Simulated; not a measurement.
**ScAl3N4: what a guessed cell relaxes into**

Aim: relax a trial structure of ScAl3N4 and see where it ends.

Method: DFT PBE, scalar-relativistic, plane waves, PAW.

**1. The starting structure**

It takes space group I4/mmm (No. 139, tetragonal). Conventional cell: a = 4.739 Å, b = 4.739 Å, c = 9.479 Å, α = 90.00°, β = 90.00°, γ = 90.00°. Around Sc (site symmetry 4/mmm) lie 6 N at 2.37 Å. Al (site symmetry -4m2) is surrounded by 6 N at 2.37 Å. Al (site symmetry 4/mmm) has 6 N at 2.37 Å as nearest neighbours. N (site symmetry mmm) has 2 Sc at 2.37 Å and 4 Al at 2.37 Å as nearest neighbours. N (site symmetry 4mm) is surrounded by 5 Al at 2.37 Å and 1 Sc at 2.37 Å.

Coordinates:

```
CELL_PARAMETERS angstrom
-2.36967 2.36967 4.73934
2.36967 -2.36967 4.73934
2.36967 2.36967 -4.73934
ATOMIC_POSITIONS crystal
Sc 0.50000 0.50000 0.00000
Al 0.75000 0.25000 0.50000
Al 0.25000 0.75000 0.50000
Al 0.00000 0.00000 0.00000
N 0.50000 0.00000 0.50000
N 0.00000 0.50000 0.50000
N 0.25000 0.25000 0.00000
N 0.75000 0.75000 0.00000
```

The start is an ordering of an alloy on its end members' structure types: elements ordered on the sites of the ScN type, Al/Sc on Sc (I4/mmm, No. 139).

**2. A first look at the guess**

Contents of input.yaml:

```yaml
crystal:
  lattice:
    - [-2.36966877, 2.36966877, 4.73933754]
    - [2.36966877, -2.36966877, 4.73933754]
    - [2.36966877, 2.36966877, -4.73933754]
  atoms:
    - { symbol: Sc, position: [0.5, 0.5, 0.0] }
    - { symbol: Al, position: [0.75, 0.25, 0.5] }
    - { symbol: Al, position: [0.25, 0.75, 0.5] }
    - { symbol: Al, position: [0.0, 0.0, 0.0] }
    - { symbol: "N", position: [0.5, 0.0, 0.5] }
    - { symbol: "N", position: [0.0, 0.5, 0.5] }
    - { symbol: "N", position: [0.25, 0.25, 0.0] }
    - { symbol: "N", position: [0.75, 0.75, 0.0] }
basis:
  ecutwfc: 420
kpoints:
  mp_grid: { grid: [6, 6, 6] }
hamiltonian:
  xc: pbe
scf:
  occupations: { method: gaussian, width: 0.1 }
  lower_state_search: "off"
output:
  forces: true
  stress: true
  eigenvalues: true
```

The run is started by

```bash
dft run input.yaml --threads 1 --pin off --max-ram 2560MiB --backend cpu --events-out ev --progress --plain --runs-dir out
```

The session goes on with these runs: rough relaxation on the coarse mesh; final relaxation.

What does the calculation give? Wanted: conventional cell; volume; energy over the elements; gap on the mesh.

As calculated:

| quantity | value |
| --- | --- |
| symmetry at the end (tolerance 0.02 Å) | space group I4/mmm (No. 139) |
| conventional cell | a = 4.254 Å, b = 4.254 Å, c = 8.258 Å, α = 90.00°, β = 90.00°, γ = 90.00° |
| volume | 9.34 Å³/atom |
| energy over the elements (uncorrected; H, N, O, F and Cl as molecules) | -1.25 eV/atom |
| gap on the mesh | 1.96 eV |

The space group I4/mmm (No. 139) is kept, and the volume per atom shrinks by 29.8 % from the first guess. It lies below the elements, which doesn't yet make it stable: competing phases were not computed in this session. No finished test with a distortion of lower symmetry is shown, so the end may be a saddle point.

Wall time of the runs with 8 atoms in the input, where recorded: PBE single point, 5.4 s; PBE cell relaxation (2 runs), 33 to 46 s each. They ran on one thread of Arm Neoverse V1. The times give a sense of scale, and aren't a controlled comparison. The hosts were shared with other jobs. The program was a development build.
